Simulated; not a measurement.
Method: DFT PBE, scalar-relativistic, plane waves, PAW. All cells share a 420 eV cutoff and Γ-centred k meshes spaced at most about 0.3 Å⁻¹ (about 0.25 or finer for metals, 2π included). No spin polarisation.

These are static total energies at zero pressure.

Compare these two cells of Sc2InAs3, each relaxed at this level.

A.

```
Sc In As
1.0
     2.73117    1.57684    5.11364
    -2.73117    1.57684    5.11364
     0.00000   -3.15369    5.11364
Sc In As
2 1 3
Cartesian
  0.0000 0.0000 9.2512
  0.0000 0.0000 6.0897
  0.0000 0.0000 0.0000
  1.3656 0.7884 2.5568
  -1.3656 0.7884 2.5568
  0.0000 -1.5768 2.5568
```

B.

```
Sc In As
1.0
     6.79872    0.00000    0.00000
    -3.39936    5.88786    0.00000
     0.00000    0.00000    6.66152
Sc In As
4 2 6
Cartesian
  0.0000 3.9252 0.0000
  3.3994 1.9626 3.3308
  3.3994 1.9626 0.0000
  0.0000 3.9252 3.3308
  0.0000 0.0000 0.0000
  0.0000 0.0000 3.3308
  2.4002 0.0000 1.6654
  1.2001 2.0787 4.9961
  -1.2001 2.0787 1.6654
  4.3985 0.0000 4.9961
  2.1992 3.8092 1.6654
  -2.1992 3.8092 4.9961
```

Task: Which form is favoured at zero pressure, and by what margin per atom?

Result: B is lower, by 0.68 eV/atom. A has space group R-3m (No. 166), 22.0 Å³/atom and no gap on its mesh; B has space group P6_3/mcm (No. 193), 22.2 Å³/atom and no gap. Counting As atoms around In and Sc (those within 1.25 times the shortest such distance or 1.15 times the sum of covalent radii, 1.27 where that leaves under three; a plus sign parts nearer from farther groups), A has Sc 6+3, In 6 and B has Sc 6, In 6. In A, around Sc lie 6 As at 3.16 Å, 1 Sc at 3.16 Å, 3 In at 3.30 Å, 3 Sc at 3.71 Å and 3 As at 3.87 Å; In has 6 As at 3.00 Å and 6 Sc at 3.30 Å; As has 4 As at 2.73 Å, 2 In at 3.00 Å, 4 Sc at 3.16 Å and 2 Sc at 3.87 Å. In B, Sc has 6 As at 2.76 Å; around In lie 6 As at 2.92 Å and 2 In at 3.33 Å; As has 4 Sc at 2.76 Å and 2 In at 2.92 Å. Both come from invented guesses.

Cells relaxed within their symmetry can be saddle points.
